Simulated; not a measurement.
An input:

```yaml
crystal:
  lattice:
    - [0.0, 1.9996739974, 1.9996739974]
    - [1.9996739974, 0.0, 1.9996739974]
    - [1.9996739974, 1.9996739974, 0.0]
  atoms:
    - { symbol: W, position: [0.0, 0.0, 0.0] }
hamiltonian:
  xc: pbesol
  pseudopotentials:
    kind: paw
    paw:
      W: "pseudopotentials/W.paw"
basis:
  ecutwfc: 420
  fft_grid_basis: typed
kpoints:
  mp_grid: { grid: [22, 22, 22], shift: [0, 0, 0] }
magnetization:
  spin_polarized: false
scf:
  occupations: { method: fermi_dirac, width: 0.1 }
```

Terminal output

```
Warning: the record states the generating functional pbe (its physics header spells it `PBE`), which answers neither for hamiltonian.xc's functional nor for the pbesol family's — results may be inconsistent (PPs are generated against a specific XC)
Engine: dft, aarch64-unknown-linux-gnu
Pseudopotentials: kind: paw
Pseudopotential: W, paw, valence charge 14, recommended cutoff 420 eV (normal) 
Functional definition: PBEsol
  exchange = pbesol_x
  correlation = pbesol_c
Crystal: 1 atoms, lattice volume = 15.992 Å³
Basis set: ecut = 420 eV, 331 PW (Γ)
Bands: 11, of which v1, the nominal top of the filled ones, is band 7 counted from 1 (6 counted from 0)
Symmetry: 48 space group operations
Space group: Fm-3m (ITA 225), of the structure as read, at distance tolerance 2.5e-5 Å
k-points: 328 of 10648
Non-local potential: W, projectors of the file, l = 0: 3, l = 1: 2, l = 2: 2, l = 3: 1
PAW form: soft (Blöchl's): semilocal exchange-correlation on the pseudo side does not see the compensation charge
PAW frozen core: W, regenerated for the run's functional, and the local potential with it (the file was generated under x = pbe(κ = 0.804, μ = 0.2195149727645171), c = pbe(β = 0.06672455060314922))
PAW one-centre angular grid: W, 590 points (default); XC on 64 Gauss nodes
Initial density: superposition of atomic densities (neutral atoms: chi_scale 0, normalization atom), corrected by the library's trained network
Initial wavefunctions: pseudopotential atomic-orbital guess
Functional: x = pbesol(κ = 0.804, μ = 0.12345679012345678), c = pbesol(β = 0.046)
SCF iter   1: F=—  HF=-10256.091199 eV  |F-HF|=—  |Δ(HF+E_count)|=         —  Δρ=3.43e-3  dr2=1.26e-3  ethr=1.77e-3  ⟨swp⟩=5.0  Hψ=19261  notcnv=0
SCF iter   2: F=—  HF=-10256.090618 eV  |F-HF|=—  |Δ(HF+E_count)|=   5.80e-4  Δρ=1.44e-3  dr2=1.28e-4  ethr=8.97e-6  ⟨swp⟩=2.0  Hψ=6922  notcnv=0
SCF iter   3: F=—  HF=-10256.090642 eV  |F-HF|=—  |Δ(HF+E_count)|=   2.35e-5  Δρ=3.59e-4  dr2=5.68e-6  ethr=9.12e-7  ⟨swp⟩=1.8  Hψ=4363  notcnv=0
SCF iter   4: F=—  HF=-10256.090645 eV  |F-HF|=—  |Δ(HF+E_count)|=   2.83e-6  Δρ=2.56e-5  dr2=4.67e-8  ethr=4.06e-8  ⟨swp⟩=2.0  Hψ=4933  notcnv=0
iter 5 did not close the SCF: its close was put off for the readings that it lacked (scf_convergence_deferred on its scf_iter line)
SCF iter   5: F=-10256.090645 eV  HF=-10256.090645 eV  |F-HF|=9.71e-10  |Δ(HF+E_count)|=   2.41e-8  Δρ=4.14e-6  dr2=1.50e-9  ethr=3.33e-10  ⟨swp⟩=2.0  Hψ=5982  notcnv=0
SCF iter   6: F=-10256.090645 eV  HF=-10256.090645 eV  |F-HF|=1.09e-11  |Δ(HF+E_count)|=  4.91e-10  Δρ=4.35e-7  dr2=1.41e-11  ethr=1.07e-11  ⟨swp⟩=1.0  Hψ=10376  notcnv=0
SCF 1 converged in 6 iterations: F = -10256.090645 eV  dr2 = 1.41e-11
SCF converged after 6 iterations
Free energy (F): -10256.090645 eV
Harris-Foulkes:  -10256.090645 eV  (|F-HF|=1.09e-11)
Internal energy: -10256.052255 eV  (E = F + TS)
E sigma→0 (E₀):  -10256.071450 eV
Entropy (-TS):   -0.038390 eV (-38.390 meV/atom)
Fermi energy:    21.761393 eV
--- Per-component energies (eV) ---
  E_band       = -85.167440
  E_kinetic    = 450.294952
  E_local      = -608.930907  (includes V_loc(G=0)·N_el)
  E_nonlocal   = 3.524929
  E_hartree    = 217.752896
  E_xc         = -265.035768
  E_vxc        = -238.407335  (∫ρ·V_xc dr)
  E_paw        = -8436.116860  (= ΣΔE_a)
  E_vpaw       = -127.154891  (= ΣTr[D̂ρ^β])
  E_aug_tail   = -0.000076  (compensation charges beyond the density's cutoff)
  E_ewald      = -1617.763214
  E_core_change = 0.221792  (= ΣΔE_core)
  E_smearing   = -0.038390  (= −TS)
  E_closure    = 0.000000  (closes the sum)
  Σ components = -10256.090645   (vs F -10256.090645, Δ=0.00e0)
```

Timing: the run behind this took 1.6 s (wall time) on 2 threads (processor not recorded). The program was a development build.
